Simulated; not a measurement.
Level of theory: DFT PBE, scalar-relativistic, plane waves, PAW. All cells share a 420 eV cutoff and Γ-centred k meshes spaced at most about 0.3 Å⁻¹ (about 0.25 or finer for metals, 2π included). No spin polarisation in the final relaxations.

All energies are static (0 K, no zero-point motion). All come from trial cells, and lower structures may exist.

Question: Order these relaxed structures of TiAsSe by energy, lowest first, with the energy over the lowest of them.
A. Space group P6/mmm (No. 191), hexagonal, a = 4.229 Å, c = 10.151 Å. Ti is surrounded by 3 Ti at 2.44 Å and 6 As at 2.82 Å; As is surrounded by 1 Se at 2.39 Å, 1 As at 2.81 Å and 6 Ti at 2.82 Å; Se has 1 As at 2.39 Å and 1 Se at 2.57 Å.
B. Space group Pmmn (No. 59), orthorhombic, a = 3.249 Å, b = 4.982 Å, c = 7.457 Å. Around Ti lie 4 Se at 2.51–2.55 Å and 2 As at 2.73 Å; As is surrounded by 2 Ti at 2.73 Å; Se is surrounded by 4 Ti at 2.51–2.55 Å.
C. Space group P-6m2 (No. 187), hexagonal, a = 4.402 Å, c = 3.401 Å. Ti has 3 As at 2.54 Å and 6 Se at 3.06 Å; As has 3 Ti at 2.54 Å and 6 Se at 3.06 Å; Se is surrounded by 6 Ti at 3.06 Å, 6 As at 3.06 Å and 2 Se at 3.40 Å.

Answer: B (0 meV/atom), C (270 meV/atom), A (678 meV/atom). Forms: B Pmmn; C P-6m2; A P6/mmm. Counting As or Se atoms around Ti (for each partner element, those within 1.25 times its shortest distance or 1.15 times the sum of covalent radii, where it is the nearest in units of that sum or under 1.3; a plus sign parts groups by distance over the sum of covalent radii): B has Ti 6; C has Ti 3+6; A has Ti 6. A holds Se–Se pairs (shortest 2.57 Å) (bonds between like non-metal atoms; other contacts aren't counted).

No dispersion correction is applied, so the spacing and binding between layers, chains or molecules are poorly described (Pmmn), and this can change margins and order among such cells. In P-6m2 an odd number of electrons in the primitive cell allows no gap without spin; a larger cell or a magnetic state could open one. Cells relaxed within their symmetry can be saddle points. Some types were kept out of the candidates beforehand, so the set may lack a known form.

Time and hardware: 3 of the runs behind this (PBE cell relaxation; inputs of 3 to 6 atoms) needed 3.7 to 8.8 min of wall time each, on one thread of Intel Xeon at 2.5 GHz (Skylake/Cascade Lake). Launch command: `dft run input.yaml --threads 1 --pin off --max-ram 2560MiB --backend cpu --events-out ev --progress --plain --runs-dir out`. The hosts were shared, so the times are rough. The program was a development build.
